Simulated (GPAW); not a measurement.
# PtCl2 (Fm-3m) in GPAW: notebook

Aim: see how the results for PtCl2 move with the level of theory and the settings. Levels: PBEsol+U, PBE+U. Tasks: single point.

Program: GPAW 26.7.0. These are calculated values, not measurements. Logs are shortened: lines on timing, memory, paths and dates and some standing lists are left out, and cuts for length are marked. The log counts tension as positive stress, the text compression.

### Step 1. The crystal as given

Symmetry: Fm-3m, No. 225, cubic system. Conventional cell: a = 6.256 Å, b = 6.256 Å, c = 6.256 Å, α = 90.00°, β = 90.00°, γ = 90.00°. Around Pt (site symmetry m-3m) lie 8 Cl at 2.71 Å. Around Cl (site symmetry -43m) lie 4 Pt at 2.71 Å.

The cell comes from a database or a generator and needn't be the stable form of this composition.

### Step 2. Single point, PBEsol+U, collinear spin, zero start

The input, run.py:

```python
from ase.dft.bandgap import bandgap
from ase.io import read, write
from ase.units import GPa
from gpaw import GPAW, PW, setup_paths

setup_paths.insert(0, '.')

atoms = read('PtCl2.xyz')
atoms.set_initial_magnetic_moments([0.0, 0.0, 0.0])

calc = GPAW(mode=PW(600),
            xc='PBEsol',
            kpts={'size': (5, 5, 5), 'gamma': True},
            occupations={'name': 'methfessel-paxton', 'order': 0, 'width': 0.05},
            setups={'Pt': ':d,8.0'},
            spinpol=True,
            nbands=28,
            convergence={'density': 1e-05, 'energy': 1e-05},
            maxiter=150,
            txt='gpaw.txt')
atoms.calc = calc
energy = atoms.get_potential_energy()
forces = atoms.get_forces()
stress = atoms.get_stress()
calc.write('gs.gpw')
write('result.traj', atoms)
print(f'Energy: {energy:.6f} eV')
print('Forces (eV/A):')
print(forces.round(4))
print('Stress (GPa):', (stress / GPa).round(3))
print('Moments:', calc.get_magnetic_moments().round(3))
print('Fermi level:', round(calc.get_fermi_level(), 4), 'eV')
print(f'Gap: {bandgap(calc)[0]:.4f} eV, direct: {bandgap(calc, direct=True)[0]:.4f} eV')
```

The input, PtCl2.xyz:

```xyz
3
Lattice="0.0000000000 3.1277732800 3.1277732800 3.1277732800 0.0000000000 3.1277732800 3.1277732800 3.1277732800 0.0000000000" Properties=species:S:1:pos:R:3 pbc="T T T"
Pt     0.0000000000      0.0000000000      0.0000000000
Cl     1.5638866400      1.5638866400      1.5638866400
Cl     4.6916599200      4.6916599200      4.6916599200
```

Potentials or basis: PAW data sets generated in the run's folder for this functional, pw.

The run is started by

```sh
> gpaw-setup -f PBEsol Cl Pt
> OMP_NUM_THREADS=1 python run.py
```

gpaw.txt:

```text
__  _  _
 | _ |_)|_||  |
 |__||  | ||/\| - 26.7.0

Input parameters:
  mode=PW(ecut=600.0),
  convergence={'density': 1e-05, 'energy': 1e-05},
  kpts=MonkhorstPack(size=(5, 5, 5), gamma=True),
  maxiter=150,
  nbands=28,
  occupations=Occupations(name='methfessel-paxton', order=0, width=0.05),
  setups={'Pt': ':d,8.0'},
  spinpol=True,
  xc=XC(name='PBEsol')

Diagonalizing LCAO Hamiltonian
Converting LCAO to pw mode

                     Cl

            Cl

       Pt

Atoms  # Å, Bohr magnetons
|   | symbol |        x |        y |        z |    initial magnetic moments |
|---|--------|----------|----------|----------|-----------------------------|
| 0 |     Pt | 0.000000 | 0.000000 | 0.000000 | ( 0.0000,  0.0000,  0.0000) |
| 1 |     Cl | 1.563887 | 1.563887 | 1.563887 | ( 0.0000,  0.0000,  0.0000) |
| 2 |     Cl | 4.691660 | 4.691660 | 4.691660 | ( 0.0000,  0.0000,  0.0000) |

Unit cell  # Å
| periodic |        x |        y |        z |  lengths |    angles |
|----------|----------|----------|----------|----------|-----------|
|      yes | 0.000000 | 3.127773 | 3.127773 | 4.423339 | 60.000000 |
|      yes | 3.127773 | 0.000000 | 3.127773 | 4.423339 | 60.000000 |
|      yes | 3.127773 | 3.127773 | 0.000000 | 4.423339 | 60.000000 |

Number of symmetries: 48
Symmetry operations  # r_c * U_cc + t_c -> r_c
|    | kind |            matrix            |
|----|------|------------------------------|
|  0 |  σ   |  1, 0, 0,  1, 0,-1,  1,-1, 0 |
|  1 |  C2  |  1, 0, 0,  1,-1, 0,  1, 0,-1 |
|  2 |  E   |  1, 0, 0,  0, 1, 0,  0, 0, 1 |
|  3 |  σ   |  1, 0, 0,  0, 0, 1,  0, 1, 0 |
|  4 |  C4  |  1, 0,-1,  1, 0, 0,  1,-1, 0 |
|  5 |  S6  |  1, 0,-1,  1,-1, 0,  1, 0, 0 |
|  6 |  σ   |  1, 0,-1,  0, 1,-1,  0, 0,-1 |
|  7 |  C3  |  1, 0,-1,  0, 0,-1,  0, 1,-1 |
|  8 |  S6  |  1,-1, 0,  1, 0, 0,  1, 0,-1 |
|  9 |  C4  |  1,-1, 0,  1, 0,-1,  1, 0, 0 |
| 10 |  C3  |  1,-1, 0,  0,-1, 1,  0,-1, 0 |
| 11 |  σ   |  1,-1, 0,  0,-1, 0,  0,-1, 1 |
| 12 |  σ   |  0, 1, 0,  1, 0, 0,  0, 0, 1 |
| 13 |  C4  |  0, 1, 0,  0, 1,-1, -1, 1, 0 |
| 14 |  C3  |  0, 1, 0,  0, 0, 1,  1, 0, 0 |
| 15 |  S6  |  0, 1, 0, -1, 1, 0,  0, 1,-1 |
| 16 |  C2  |  0, 1,-1,  1, 0,-1,  0, 0,-1 |
| 17 |  σ   |  0, 1,-1,  0, 1, 0, -1, 1, 0 |
| 18 |  S4  |  0, 1,-1,  0, 0,-1,  1, 0,-1 |
| 19 |  C4  |  0, 1,-1, -1, 1, 0,  0, 1, 0 |
| 20 |  C3  |  0, 0, 1,  1, 0, 0,  0, 1, 0 |
| 21 |  σ   |  0, 0, 1,  0, 1, 0,  1, 0, 0 |
| 22 |  S6  |  0, 0, 1,  0,-1, 1, -1, 0, 1 |
| 23 |  C4  |  0, 0, 1, -1, 0, 1,  0,-1, 1 |
| 24 |  S4  |  0, 0,-1,  1, 0,-1,  0, 1,-1 |
| 25 |  C3  |  0, 0,-1,  0, 1,-1,  1, 0,-1 |
| 26 |  C2  |  0, 0,-1,  0,-1, 0, -1, 0, 0 |
| 27 |  S6  |  0, 0,-1, -1, 0, 0,  0,-1, 0 |
| 28 |  S4  |  0,-1, 1,  1,-1, 0,  0,-1, 0 |
| 29 |  C4  |  0,-1, 1,  0, 0, 1, -1, 0, 1 |
| 30 |  C2  |  0,-1, 1,  0,-1, 0,  1,-1, 0 |
| 31 |  σ   |  0,-1, 1, -1, 0, 1,  0, 0, 1 |
| 32 |  C3  |  0,-1, 0,  1,-1, 0,  0,-1, 1 |
| 33 |  S6  |  0,-1, 0,  0, 0,-1, -1, 0, 0 |
| 34 |  S4  |  0,-1, 0,  0,-1, 1,  1,-1, 0 |
| 35 |  C2  |  0,-1, 0, -1, 0, 0,  0, 0,-1 |
| 36 |  C2  | -1, 1, 0,  0, 1, 0,  0, 1,-1 |
| 37 |  S6  | -1, 1, 0,  0, 1,-1,  0, 1, 0 |
| 38 |  S4  | -1, 1, 0, -1, 0, 1, -1, 0, 0 |
| 39 |  C3  | -1, 1, 0, -1, 0, 0, -1, 0, 1 |
| 40 |  S6  | -1, 0, 1,  0, 0, 1,  0,-1, 1 |
| 41 |  C2  | -1, 0, 1,  0,-1, 1,  0, 0, 1 |
| 42 |  C3  | -1, 0, 1, -1, 1, 0, -1, 0, 0 |
| 43 |  S4  | -1, 0, 1, -1, 0, 0, -1, 1, 0 |
| 44 |  C2  | -1, 0, 0,  0, 0,-1,  0,-1, 0 |
| 45 |  i   | -1, 0, 0,  0,-1, 0,  0, 0,-1 |
| 46 |  σ   | -1, 0, 0, -1, 1, 0, -1, 0, 1 |
| 47 |  C2  | -1, 0, 0, -1, 0, 1, -1, 1, 0 |

BZ-sampling:
  Number of BZ points: 125
  Number of IBZ points: 10

  Monkhorst-Pack size: [5, 5, 5]
  Monkhorst-Pack shift: [0, 0, 0]

K-points  # in reciprocal-cell coordinates
|   |                                coordinates |     weight |
|---|--------------------------------------------|------------|
| 0 | (  0.00000000,   0.00000000,   0.00000000) | 0.00800000 |
| 1 | (  0.20000000,   0.20000000,   0.00000000) | 0.04800000 |
| 2 | (  0.20000000,   0.20000000,   0.20000000) | 0.06400000 |
| 3 | (  0.40000000,   0.20000000,  -0.20000000) | 0.19200000 |
| 4 | (  0.40000000,   0.20000000,   0.20000000) | 0.09600000 |
| 5 | (  0.40000000,   0.40000000,  -0.40000000) | 0.19200000 |
| 6 | (  0.40000000,   0.40000000,  -0.20000000) | 0.09600000 |
| 7 | (  0.40000000,   0.40000000,   0.00000000) | 0.04800000 |
| 8 | (  0.40000000,   0.40000000,   0.20000000) | 0.19200000 |
| 9 | (  0.40000000,   0.40000000,   0.40000000) | 0.06400000 |

Plane wave coefficients: 2085
Cutoff: 600.0 eV

Spin-components: 2 (collinear spins)
Bands:           28
Projectors:      16
Spin-degeneracy: 1
Datatype:        complex128

Parallelization:
  kpt:    1
  domain: 1
  band:   1

Density:
  Valence electrons: 30.0
  Components: 2
  Grid points: [25 25 25]
  Charge: 0.0  # |e|

Potential:
  Grid points: [25 25 25]

species:
  Pt:
    name:    Platinum
    Z:       78.0
    valence: 16
    core:    62
    charge:  0.0  # [|e|]
    Hubbard: {U: 8.0,  # eV
              l: 2,
              scale: True}
    compensation charges:
      type: gauss
      rc: 0.41  # [Å]
      lmax: 2
    cutoffs:
      filter: 2.26  # [Å]
      core: 2.26  # [Å]
    projectors
    | kind |    occ | energy [eV] | rcut [Å] |
    |------|--------|-------------|----------|
    |   6s |  1.000 |      -5.666 |    1.307 |
    |   5p |  6.000 |     -56.073 |    1.371 |
    |   6p |  0.000 |      -0.783 |    1.371 |
    |   5d |  9.000 |      -6.179 |    1.307 |
    |    s |        |      21.545 |    1.307 |
    |    d |        |      21.032 |    1.307 |

    Using partial waves for Pt as LCAO basis

  Cl:
    name:    Chlorine
    Z:       17.0
    valence: 7
    core:    10
    charge:  0.0  # [|e|]
    compensation charges:
      type: gauss
      rc: 0.25  # [Å]
      lmax: 2
    cutoffs:
      filter: 1.40  # [Å]
      core: 1.49  # [Å]
    projectors
    | kind |    occ | energy [eV] | rcut [Å] |
    |------|--------|-------------|----------|
    |   3s |  2.000 |     -20.615 |    0.794 |
    |   3p |  5.000 |      -8.561 |    0.794 |
    |    s |        |       6.597 |    0.794 |
    |    p |        |      18.651 |    0.794 |
    |    d |        |       0.000 |    0.794 |

    Using partial waves for Cl as LCAO basis

Reference energy: -525307.799380  # eV

eigensolver:
  PPCG
  Converge bands: occupied
  niter=2

density mixing:
  MSR1-Mixer
  Pratt-step length: 0.05
  Maximum mixing coefficient: 0.75
  Old densities: 10
  SVD Regularization: 0.005
  Good broyden scale: 1.0
  Trust region scale: 1.0
  Backstep threshold: 4.0
  History deletion threshold: 6.0
  Fourier metric: weight=20.0, sigma=0.015

occupation numbers:
  Methfessel-Paxton:
    width: 0.0500  # eV
    order: 0

poisson solver:
  ecut: 4800.0  # eV

xc functional:
  name: PBEsol with 2 nearest neighbor stencil

convergence criteria:
- Maximum integral of absolute [dens]ity change: 1e-05 electrons / valence electron
- Maximum [total energy] change in last 3 cyles: 1e-05 eV / valence electron
- Maximum integral of absolute [eigenst]ate change: 4e-08 eV^2 / valence electron
maximum number of iterations: 150

SCF iterations
|iter     | |      energy | eigst |  dens |  magmom |
|---------|-|-------------|-------|-------|---------|
|iter:   1| |   -7.245215 | -0.23 |       |  +0.0000|
|iter:   2| |   -7.214350 | -1.59 | -1.46 |  -0.0000|
|iter:   3| |   -7.220253 | -2.71 | -1.55 |  +0.0000|
|iter:   4| |   -7.291377 | -3.16 | -1.88 |  +0.0000|
|iter:   5| |   -7.349194 | -3.30 | -2.16 |  -0.0000|
|iter:   6| |   -7.351941 | -4.68 | -2.79 |  -0.0000|
|iter:   7| |   -7.352698 | -4.93 | -3.11 |  -0.0000|
|iter:   8| |   -7.352703 | -6.43 | -3.75 |  -0.0000|
|iter:   9| |   -7.352705c| -6.86 | -4.10 |  -0.0000|
|iter:  10| |   -7.352704c| -8.14c| -4.92 |  -0.0000|
|iter:  11| |   -7.352704c| -8.89c| -5.59c|  -0.0000|

Converged in 11 steps
Energy contributions relative to reference atoms: (reference = -525307.799380)

Energy contributions:
  Kinetic:          29.917246
  Coulomb:         -24.653437
  Zero:             -1.241035
  External:          0.000000
  Xc:              -11.368652
  Entropy:          -0.013651
  Spinorbit:         0.000000
  ----------------------------
  Free energy:      -7.359530
  Extrapolated:     -7.352704

dipole moment: (-20.359374, -20.359374, -20.359374)  # |e|*Ang

Total magnetic moment: (0.000000, 0.000000, -0.000000)

Local magnetic moments
|        x |        y |         z |
|----------|----------|-----------|
| 0.000000 | 0.000000 | -0.000000 |  # Pt   0
| 0.000000 | 0.000000 | -0.000000 |  # Cl   1
| 0.000000 | 0.000000 | -0.000000 |  # Cl   2

Fermi level: 4.353
Eigenvalues  # (at kpt = [0.000, 0.000, 0.000])
| band index |      eig [eV] | occ [0-1] |      eig [eV] | occ [0-1] |
|------------|---------------|-----------|---------------|-----------|
|          0 |       -44.177 |     1.000 |       -44.177 |     1.000 |
|        ... |               |           |               |           |
|          5 |        -1.238 |     1.000 |        -1.238 |     1.000 |
|          6 |        -1.238 |     1.000 |        -1.238 |     1.000 |
|          7 |        -1.238 |     1.000 |        -1.238 |     1.000 |
|          8 |         0.547 |     1.000 |         0.547 |     1.000 |
|          9 |         0.547 |     1.000 |         0.547 |     1.000 |
|         10 |         2.588 |     1.000 |         2.588 |     1.000 |
[... 8 lines left out ...]
|         19 |        10.672 |     0.000 |        10.672 |     0.000 |
|         20 |        14.025 |     0.000 |        14.025 |     0.000 |
|        ... |               |           |               |           |
|         27 |        23.263 |     0.000 |        23.263 |     0.000 |

No gap
No difference between direct/indirect transitions

Forces  # eV/Ang
|       x |        y |        z |
|---------|----------|----------|
| 0.00000 | -0.00000 | -0.00000 |  # Pt   0
| 0.00000 |  0.00000 |  0.00000 |  # Cl   1
| 0.00000 | -0.00000 | -0.00000 |  # Cl   2

Stress tensor  # eV/Ang^3
|        x |         y |         z |
|----------|-----------|-----------|
| 0.026748 |  0.000000 |  0.000000 |
| 0.000000 |  0.026748 | -0.000000 |
| 0.000000 | -0.000000 |  0.026748 |

# Writing to gs.gpw (mode='')
```

Run time: 23 s. Hardware: 1 thread of Arm Neoverse V2, shared host; peak memory 0.18 GiB.

Results:

* Free energy: -7.3595 eV
* Pressure: -4.3 GPa
* Band gap on the k mesh: none (metal or under the smearing width)
* Net moment: 0.00 μB per cell

The run has no spin-orbit coupling, so splittings on Pt are missing.

### Step 3. Single point, PBEsol+U, collinear spin, ferromagnetic start

Edit run.py of step 2 so:

```diff
@@ -1,3 +1,4 @@
+from ase import Atoms
 from ase.dft.bandgap import bandgap
-from ase.io import read, write
+from ase.io import write
 from ase.units import GPa
@@ -7,4 +8,11 @@
 
-atoms = read('PtCl2.xyz')
-atoms.set_initial_magnetic_moments([0.0, 0.0, 0.0])
+atoms = Atoms(['Pt', 'Cl', 'Cl'],
+              cell=[[0.0, 3.12777328, 3.12777328],
+                    [3.12777328, 0.0, 3.12777328],
+                    [3.12777328, 3.12777328, 0.0]],
+              scaled_positions=[[0.0, 0.0, 0.0],
+                                [0.25, 0.25, 0.25],
+                                [0.75, 0.75, 0.75]],
+              pbc=True)
+atoms.set_initial_magnetic_moments([0.5, 0.0, 0.0])
 
@@ -15,3 +23,2 @@
             setups={'Pt': ':d,8.0'},
-            spinpol=True,
             nbands=28,
```

Potentials or basis: PAW data sets generated in the run's folder for this functional, pw.

The run is started by

```sh
> gpaw-setup -f PBEsol Cl Pt
> OMP_NUM_THREADS=1 python run.py
```

It took 38 s on 1 thread of Arm Neoverse V2, shared host; peak memory 0.18 GiB.

It converged, with:

- Free energy: -8.5068 eV
- Pressure: -1.1 GPa
- Band gap on the k mesh: none (metal or under the smearing width)
- Net moment: 2.00 μB per cell
- Site moments: Pt +1.37; Cl +0.19 μB

Levels at points of the mesh, in eV from the Fermi level:
Spin up:
```
           k point  band 14  band 15  band 16  band 17  band 18  band 19
(0.00, 0.00, 0.00)    -2.30    -2.30    -2.30     1.44     5.32     5.32
```
Spin down:
| k point | band 11 | band 12 | band 13 | band 14 | band 15 | band 16 | band 17 | band 18 |
| --- | --- | --- | --- | --- | --- | --- | --- | --- |
| (0.00, 0.00, 0.00) | -2.14 | -2.14 | -2.14 | 1.11 | 1.11 | 1.11 | 1.74 | 5.44 |

Spin-orbit coupling is left out, which matters for the levels of Pt. The state reached can hang on the start; a lower one may exist.

### Step 4. Single point, PBE+U, collinear spin, ferromagnetic start

Edit run.py of step 3 so:

```diff
@@ -3,6 +3,5 @@
 from ase.io import write
-from ase.units import GPa
-from gpaw import GPAW, PW, setup_paths
-
-setup_paths.insert(0, '.')
+from ase.units import Bohr, GPa
+from gpaw import GPAW, PW
+from gpaw.elf import elf_from_dft_calculation
 
@@ -19,3 +18,3 @@
 calc = GPAW(mode=PW(600),
-            xc='PBEsol',
+            xc='PBE',
             kpts={'size': (5, 5, 5), 'gamma': True},
@@ -40 +39,7 @@
 print(f'Gap: {bandgap(calc)[0]:.4f} eV, direct: {bandgap(calc, direct=True)[0]:.4f} eV')
+
+# fields on the real-space grid
+write('density.cube', atoms, data=calc.get_pseudo_density() * Bohr**3)
+write('potential.cube', atoms, data=calc.get_electrostatic_potential())
+write('spin.cube', atoms, data=(calc.get_pseudo_density(spin=0) - calc.get_pseudo_density(spin=1)) * Bohr**3)
+write('elf.cube', atoms, data=elf_from_dft_calculation(calc).data)
```

Potentials or basis: GPAW PAW data sets (gpaw-data 1.2.1), pw.

The run is started by

```sh
> OMP_NUM_THREADS=1 python run.py
```

It took 35 s on 1 thread of Arm Neoverse V2, shared host; peak memory 0.18 GiB.

Results (log left out):

```
Free energy            : -7.4080 eV
Pressure               : 3.8 GPa
Band gap on the k mesh : none (metal or under the smearing width)
Net moment             : 2.00 μB per cell
Site moments           : Pt +1.39; Cl +0.18 μB
```

Levels at points of the mesh, in eV from the Fermi level:
Spin up:
```csv
k point,band 12,band 13,band 14,band 15,band 16,band 17,band 18,band 19,band 20,band 21
"(0.00, 0.00, 0.00)",-2.54,-2.54,-2.41,-2.41,-2.41,1.50,5.40,5.40,5.40,8.77
```
Spin down:
```
           k point  band 10  band 11  band 12  band 13  band 14  band 15  band 16  band 17  band 18  band 19
(0.00, 0.00, 0.00)    -5.52    -2.22    -2.22    -2.22     1.08     1.08     1.08     1.80     5.52     5.52
```

Spin-orbit coupling is left out, which matters for the levels of Pt. The state reached can hang on the start; a lower one may exist.

### Step 5. The runs side by side

| level | potentials or basis | spin | gap on the mesh (eV) | pressure (GPa) | moment (μB) |
| --- | --- | --- | --- | --- | --- |
| PBEsol+U | PAW data sets generated in the run's folder for this functional, pw | collinear, zero start | none | -4.3 | 0.00 |
| PBEsol+U | PAW data sets generated in the run's folder for this functional, pw | collinear, ferromagnetic start | none | -1.1 | 2.00 |
| PBE+U | GPAW PAW data sets (gpaw-data 1.2.1), pw | collinear, ferromagnetic start | none | 3.8 | 2.00 |

Alike in all rows: task single point; Pt d U = 8 eV; cell as given; k mesh 5 × 5 × 5; cutoff (eV) 600; smearing gaussian 0.05 eV.

Absolute energies hang on the potentials; compare differences alone.
